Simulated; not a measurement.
# V, fcc: geometry optimisation

Level of theory: DFT, r2SCAN, plane waves (500 eV) with PAW, scalar-relativistic. (PAW data from PBE, frozen cores regenerated.)

k-point mesh 14×14×14, Fermi-Dirac smearing 0.05 eV, starting moments 1.00 μB. Cell and atoms relax.

Starting structure:

```yaml
crystal:
  lattice:
    - [0.0, 1.9050006274, 1.9050006274]
    - [1.9050006274, 0.0, 1.9050006274]
    - [1.9050006274, 1.9050006274, 0.0]
  atoms:
    - { symbol: V, position: [0.0, 0.0, 0.0], spin: 1.0 }
hamiltonian:
  xc: r2scan
  pseudopotentials:
    kind: paw
    paw:
      V: "pseudopotentials/V.paw"
basis:
  ecutwfc: 500
  fft_grid_basis: typed
kpoints:
  mp_grid: { grid: [14, 14, 14], shift: [0, 0, 0] }
magnetization:
  spin_polarized: true
scf:
  occupations: { method: fermi_dirac, width: 0.05 }
relax:
  max_steps: 60
  f_tol: 0.01
  cell: {}
```

Task: The pressure at the start is -1.5 GPa. By how much does the volume change?

Result: From 13.83 to 13.72 Å³ per atom, -0.8 %. The final cell has a = 3.800 Å.

Task: How much energy does the relaxation gain?

Result: 0.5 meV per atom.

Path of the relaxation (the plane waves are chosen anew near the end, which can shift the energy a little):

```json
{"step": "0", "E − E(final) (meV/atom)": "0.52", "V (Å³/atom)": "13.827", "P (GPa)": "-1.48", "max force (eV/Å)": "0.000"}
{"step": "1", "E − E(final) (meV/atom)": "-0.01", "V (Å³/atom)": "13.689", "P (GPa)": "0.38", "max force (eV/Å)": "0.000"}
{"step": "2", "E − E(final) (meV/atom)": "-0.03", "V (Å³/atom)": "13.717", "P (GPa)": "0.00", "max force (eV/Å)": "0.000"}
{"step": "3", "E − E(final) (meV/atom)": "0.00", "V (Å³/atom)": "13.717", "P (GPa)": "-0.01", "max force (eV/Å)": "0.000"}
```

Task: Which magnetic state does it end in?

Result: non-magnetic.

A run of the r2SCAN relaxation behind this needed 15 s of wall time on 2 threads of Arm Neoverse V1, with a peak memory of 0.33 GiB. Command: `dft run input.yaml --threads 2 --pin off --max-ram 6144MiB --backend cpu --events-out ev --progress --plain --runs-dir out`. The host was shared with other jobs. The program was a development build.
